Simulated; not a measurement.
CsCl-type LuHg

**The experiment.** The Crystallography Open Database holds a cell as deposited of cubic LuHg (space group Pm-3m), temperature not stated (1984): a = 3.607 Å, 23.46 Å³/atom.

Method: PBE, scalar-relativistic; no spin polarisation; PAW, 420 eV, Γ-centred 10×10×10 mesh, 0.05 eV Gaussian smearing. The datasets are the program's generated set soft_2.

```yaml
crystal:
  lattice:
    - [3.65480, 0.00000, 0.00000]
    - [0.00000, 3.65480, 0.00000]
    - [0.00000, 0.00000, 3.65480]
  atoms:
    - { symbol: Lu, position: [0.00000, 0.00000, 0.00000] }
    - { symbol: Hg, position: [0.50000, 0.50000, 0.50000] }
```

The start was a prototype's sites filled with these elements; the Crystallography Open Database holds the compound in this structure.

The geometry was relaxed with PBE and stays fixed; the gap of the first row includes a band path, the others are on their meshes. A negative pressure means that the level wants a smaller cell.

```json
{"level": "PBE", "k-mesh": "10×10×10", "gap (eV)": "metal", "P (GPa)": "0.0", "f electrons (Löwdin)": "14.00", "rough cost (core-min)": "–"}
{"level": "PBEsol", "k-mesh": "10×10×10", "gap (eV)": "metal", "P (GPa)": "-3.8", "f electrons (Löwdin)": "14.00", "rough cost (core-min)": "0.12"}
{"level": "LDA", "k-mesh": "10×10×10", "gap (eV)": "metal", "P (GPa)": "-6.7", "f electrons (Löwdin)": "14.00", "rough cost (core-min)": "0.1"}
```

Q: And under PBE with spin–orbit coupling (10×10×10): gap, pressure?

A: Gap zero (metallic), pressure -1.0 GPa; cost about 60 core-seconds.

Q: What do the gap and the pressure become under r²SCAN (10×10×10, 500 eV)?

A: Gap zero (metallic), pressure -2.2 GPa; cost roughly 17 core-seconds.

**Why the levels differ.**

To first order a pressure P at this geometry moves the equilibrium volume by ΔV/V ≈ P/B0, with B0 = 72 GPa from PBE's equation of state: PBE with spin–orbit coupling −0.97/71.5 = −1.4 %, about 24.1 Å³/atom; r²SCAN −2.22/71.5 = −3.1 %, about 23.7 Å³/atom; PBEsol −3.84/71.5 = −5.4 %, about 23.1 Å³/atom; LDA −6.66/71.5 = −9.3 %, about 22.1 Å³/atom (from 24.41). These are estimates, not relaxations, and those over 6 % overshoot where the cell shrinks, since it stiffens.

The database's cell has 23.46 Å³/atom; among these estimates r²SCAN comes closest. Those rows lack spin–orbit coupling, which by its own row shifts the volume by −1.4 %, enough to change the order.

The pressures rise from LDA over PBEsol to PBE. The gradient terms favour an uneven density and so weaken the binding; PBEsol's are smaller than PBE's, and LDA has none.

**Against experiment.** PBE gives 3.655 Å and 24.41 Å³/atom, +4.0 % in volume (+1.3 % in length) from the database's cell. PBE usually overestimates volumes by a few per cent. Spin–orbit coupling, left out, also moves the volume of such heavy elements' compounds.

Pressures are a third of the stress tensor's trace; costs are rough, on shared cores (Arm Neoverse V1).
